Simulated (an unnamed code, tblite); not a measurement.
## A script for Cd2SO (GFN2-xTB)

These are simulated results from tblite 0.8.0, not measurements. The cell was built from a prototype and was relaxed with r2SCAN in plane waves (unnamed code). It may be hypothetical. All runs are without spin polarisation.

The symmetry is P-4m2 (No. 115, tetragonal); conventional cell a = 3.919 Å, c = 5.288 Å, 20.30 Å³ an atom. O has 4 Cd at 2.23 Å; Cd has 2 O at 2.23 Å and 2 S at 2.51 Å; S has 4 Cd at 2.51 Å.

tblite solves periodic systems at the zone centre alone, so the script builds a cluster of 3×3×2 conventional cells (72 atoms), which folds in a coarse mesh of k points.

run.py reads:

```python
import json
from ase import Atoms
from ase.build import make_supercell
from ase.units import Bohr, GPa, Hartree
from tblite.interface import Calculator

atoms = Atoms(['O', 'Cd', 'S', 'Cd'],
              cell=[[3.91897, 0.0, -0.0], [0.0, 3.91897, 0.0], [-0.0, 0.0, 5.288041]],
              scaled_positions=[[-0.0, -0.0, -0.0], [-0.0, 0.5, 0.796847], [0.5, 0.5, 0.5], [0.5, 0.0, 0.203153]],
              pbc=True)
cluster = make_supercell(atoms, [[3, 0, 0], [0, 3, 0], [0, 0, 2]])
calc = Calculator('GFN2-xTB', cluster.numbers, cluster.positions / Bohr, lattice=cluster.cell[:] / Bohr, periodic=cluster.pbc)
calc.set('temperature', 0.02 / Hartree)
calc.set('max-iter', 150)
res = calc.singlepoint()
levels = res.get('orbital-energies') * Hartree
nv = round(res.get('orbital-occupations').sum() / 2)
cells = len(cluster) // len(atoms)
out = {'energy_per_cell': res.get('energy') * Hartree / cells, 'homo': levels[nv - 1], 'lumo': levels[nv],
       'stress': (-res.get('virial') * Hartree / cluster.get_volume() / GPa).tolist(), 'charges': res.get('charges')[:len(atoms)].tolist(), 'electrons': 2 * nv / cells}
json.dump(out, open('results.json', 'w'))
for key, value in out.items():
    print(key, value)
```

Command: `python run.py`.

What it printed:

```
------------------------------------------------------------
  cycle        total energy    energy error   density error
------------------------------------------------------------
      1     -140.9023337745  -1.4113482E+02   5.0557587E-01
      2     -154.6231458884  -1.3720812E+01   1.6997996E-01
      3     -155.1616103915  -5.3846450E-01   1.0297303E-01
      4     -155.2588064154  -9.7196024E-02   6.3284551E-02
      5     -155.3690065491  -1.1020013E-01   2.7448427E-02
      6     -155.3881551851  -1.9148636E-02   1.0714044E-02
      7     -155.3443847580   4.3770427E-02   2.8292243E-02
      8     -155.3649250076  -2.0540250E-02   2.4459285E-02
      9     -155.3731377786  -8.2127710E-03   1.8014886E-02
     10     -155.3898954278  -1.6757649E-02   8.8466204E-03
     11     -155.3923613356  -2.4659078E-03   6.7006456E-03
     12     -155.3930495657  -6.8823012E-04   5.3743776E-03
     13     -155.3942403180  -1.1907522E-03   2.1029958E-03
     14     -155.3944020942  -1.6177622E-04   1.0278169E-03
     15     -155.3944268331  -2.4738892E-05   5.5161113E-04
     16     -155.3944466049  -1.9771786E-05   2.1460454E-04
     17     -155.3944460603   5.4460074E-07   1.9891872E-04
     18     -155.3944467778  -7.1747399E-07   1.3746557E-04
     19     -155.3944470731  -2.9535096E-07   1.1442642E-04
     20     -155.3944475801  -5.0698895E-07   6.3536421E-05
     21     -155.3944476979  -1.1784758E-07   4.9540155E-05
     22     -155.3944477764  -7.8476376E-08   2.4401647E-05
     23     -155.3944477817  -5.2656617E-09   2.0619553E-05
     24     -155.3944477786   3.1234890E-09   2.2826526E-05
     25     -155.3944477721   6.4277117E-09   2.4880471E-05
     26     -155.3944477698   2.3331097E-09   2.4730842E-05
     27     -155.3944477627   7.1131012E-09   2.7111672E-05
     28     -155.3944477693  -6.5810184E-09   2.4042948E-05
     29     -155.3944477804  -1.1143953E-08   1.9185938E-05
------------------------------------------------------------

energy_per_cell -234.91657247755984
homo -11.680931223210212
lumo -11.680931197007355
stress [[2.441572503925499, -1.4749387023389898e-06, -5.684164614154247e-07], [-1.4749387023378512e-06, 2.44157360913448, 5.287224374155871e-07], [-5.684164612283562e-07, 5.28722437422589e-07, 2.499889912010897]]
charges [-0.6083345223979144, 0.5036032548659081, -0.39890776977518144, 0.503603698805428]
electrons 16.0
```

The cycle table is in hartree for the whole cluster, and the lines after it are in eV (the energy for one cell). The printed stress is in GPa and positive in compression, and the pressure is its mean diagonal.

GFN2-xTB gives no gap at the points read. On the same cell, plane-wave PBE (unnamed code, 6×6×6 k points and the special points) gives no gap at the points read and r2SCAN a gap of 0.37 eV; on shared hosts these took about 12 and 26 core-seconds on the 4-atom cell. Semilocal gaps usually lie below measured ones.

The same script was run on cells scaled at fixed shape and fractional coordinates:

```csv
volume (Å³/atom),energy (meV/atom),"pressure (GPa, positive in compression)",gap (eV)
17.87,78.4,8.40,0.00
19.09,27.9,4.96,0.00
20.30,0.0,2.46,0.00
21.52,-11.1,0.49,0.00
22.74,-8.4,-1.20,0.00
```

A Birch-Murnaghan fit puts the minimum at 21.86 Å³/atom, 7.6 % above the given cell, with a bulk modulus of 29.6 GPa at fixed shape.

xTB was fitted mostly to molecules, and a small cluster samples few k points, so gaps, pressures and kinks along a curve can be far from a solid's.

Spin-orbit coupling is left out.
